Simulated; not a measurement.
**In(N,Sb): orderings on the wurtzite lattice**

Small ordered supercells, each relaxed with r2SCAN; x is the share of Sb. They stand for particular orderings, not for the random alloy. Computed values alone, no measurements; non-magnetic cells, some hypothetical.

In4SbN3 (Cm, 8 atoms):
```cif
data_structure
_symmetry_space_group_name_H-M 'Cm'
_symmetry_Int_Tables_number 8
_cell_length_a 14.3127
_cell_length_b 3.6630
_cell_length_c 6.7128
_cell_angle_alpha 90.000
_cell_angle_beta 117.131
_cell_angle_gamma 90.000
_cell_volume 313.21
loop_
_atom_site_label
_atom_site_type_symbol
_atom_site_symmetry_multiplicity
_atom_site_Wyckoff_symbol
_atom_site_fract_x
_atom_site_fract_y
_atom_site_fract_z
_atom_site_occupancy
N1 N 2 a 0.98342 0.00000 0.32089 1
N2 N 2 a 0.75151 0.50000 0.90205 1
In1 In 2 a 0.81099 0.00000 0.09968 1
In2 In 2 a 0.56706 0.50000 0.72894 1
N3 N 2 a 0.51644 0.00000 0.85329 1
Sb1 Sb 2 a 0.74165 0.00000 0.40659 1
In3 In 2 a 0.84755 0.50000 0.72422 1
In4 In 2 a 0.53138 0.00000 0.21433 1
```

In2SbN (P3m1, 8 atoms):
```cif
data_structure
_symmetry_space_group_name_H-M 'P3m1'
_symmetry_Int_Tables_number 156
_cell_length_a 4.0030
_cell_length_b 4.0030
_cell_length_c 13.8660
_cell_angle_alpha 90.000
_cell_angle_beta 90.000
_cell_angle_gamma 120.000
_cell_volume 192.42
loop_
_atom_site_label
_atom_site_type_symbol
_atom_site_symmetry_multiplicity
_atom_site_Wyckoff_symbol
_atom_site_fract_x
_atom_site_fract_y
_atom_site_fract_z
_atom_site_occupancy
N1 N 1 c 0.66667 0.33333 0.97153 1
Sb1 Sb 1 c 0.66667 0.33333 0.52051 1
N2 N 1 b 0.33333 0.66667 0.78188 1
Sb2 Sb 1 b 0.33333 0.66667 0.21399 1
In1 In 1 c 0.66667 0.33333 0.81540 1
In2 In 1 c 0.66667 0.33333 0.31965 1
In3 In 1 b 0.33333 0.66667 0.62734 1
In4 In 1 b 0.33333 0.66667 0.99970 1
```

In2SbN (Cm, 8 atoms):
```cif
data_structure
_symmetry_space_group_name_H-M 'Cm'
_symmetry_Int_Tables_number 8
_cell_length_a 15.3136
_cell_length_b 3.7678
_cell_length_c 7.4222
_cell_angle_alpha 90.000
_cell_angle_beta 117.440
_cell_angle_gamma 90.000
_cell_volume 380.07
loop_
_atom_site_label
_atom_site_type_symbol
_atom_site_symmetry_multiplicity
_atom_site_Wyckoff_symbol
_atom_site_fract_x
_atom_site_fract_y
_atom_site_fract_z
_atom_site_occupancy
N1 N 2 a 0.98273 0.00000 0.63805 1
N2 N 2 a 0.76026 0.50000 0.60426 1
In1 In 2 a 0.81567 0.00000 0.51944 1
In2 In 2 a 0.59149 0.50000 0.49605 1
Sb1 Sb 2 a 0.51672 0.00000 0.17596 1
Sb2 Sb 2 a 0.73345 0.00000 0.07899 1
In3 In 2 a 0.81719 0.50000 0.93118 1
In4 In 2 a 0.53248 0.00000 0.80607 1
```

In4Sb3N (Pm, 8 atoms):
```cif
data_structure
_symmetry_space_group_name_H-M 'Pm'
_symmetry_Int_Tables_number 6
_cell_length_a 7.1446
_cell_length_b 4.2784
_cell_length_c 7.6477
_cell_angle_alpha 90.000
_cell_angle_beta 90.584
_cell_angle_gamma 90.000
_cell_volume 233.76
loop_
_atom_site_label
_atom_site_type_symbol
_atom_site_symmetry_multiplicity
_atom_site_Wyckoff_symbol
_atom_site_fract_x
_atom_site_fract_y
_atom_site_fract_z
_atom_site_occupancy
N1 N 1 a 0.99242 0.00000 0.33477 1
Sb1 Sb 1 b 0.00223 0.50000 0.84082 1
Sb2 Sb 1 b 0.49716 0.50000 0.18571 1
Sb3 Sb 1 a 0.50989 0.00000 0.63877 1
In1 In 1 a 0.29688 0.00000 0.33006 1
In2 In 1 b 0.39388 0.50000 0.83856 1
In3 In 1 b 0.90367 0.50000 0.22124 1
In4 In 1 a 0.90388 0.00000 0.61007 1
```

d is direct, i indirect.

| cell | x | volume (Å³/atom) | gap, PBE (eV) | gap, r2SCAN (eV) | gap, PBE+SOC (eV) |
| --- | --- | --- | --- | --- | --- |
| In4SbN3 (Cm, 8 atoms) | 0.250 | 19.58 | none (overlap 1.00) | none (overlap 1.15) | none (overlap 1.02) |
| In2SbN (P3m1, 8 atoms) | 0.500 | 24.05 | none (overlap 0.63) | none (overlap 0.59) | none (overlap 0.77) |
| In2SbN (Cm, 8 atoms) | 0.500 | 23.75 | none (overlap 0.83) | none (overlap 0.87) | none (overlap 0.86) |
| In4Sb3N (Pm, 8 atoms) | 0.750 | 29.22 | none (overlap 0.20) | none (overlap 0.25) | – |

Only the levels marked +SOC include spin-orbit coupling.

Where bands overlap the cell is a metal at that level, and these k meshes limit energies, forces and stress.

Timing: 19 timed runs behind this (inputs of 8 atoms) needed 23 s to 3.6 min of wall time each (median 63 s), on 2 to 4 threads of various AMD EPYC and Arm Neoverse processors, plus one NVIDIA H100 GPU for one of the runs. For example: PBE band structure (4 runs), 23 to 36 s each on 2 to 4 threads; r2SCAN single point (4 runs), 29 to 55 s each on 2 to 4 threads; PBE relaxation (4 runs), 1.9 to 3.2 min each on 2 to 4 threads; r2SCAN relaxation (4 runs), 63 s to 3.5 min each on 2 to 4 threads. Launch command of the longest: `dft run input.yaml --threads 4 --pin off --max-ram 6451MiB --backend cpu --events-out ev --progress --plain --runs-dir out`. The times give a sense of scale, and aren't a controlled comparison. The hosts were shared with other jobs. The program was a development build.
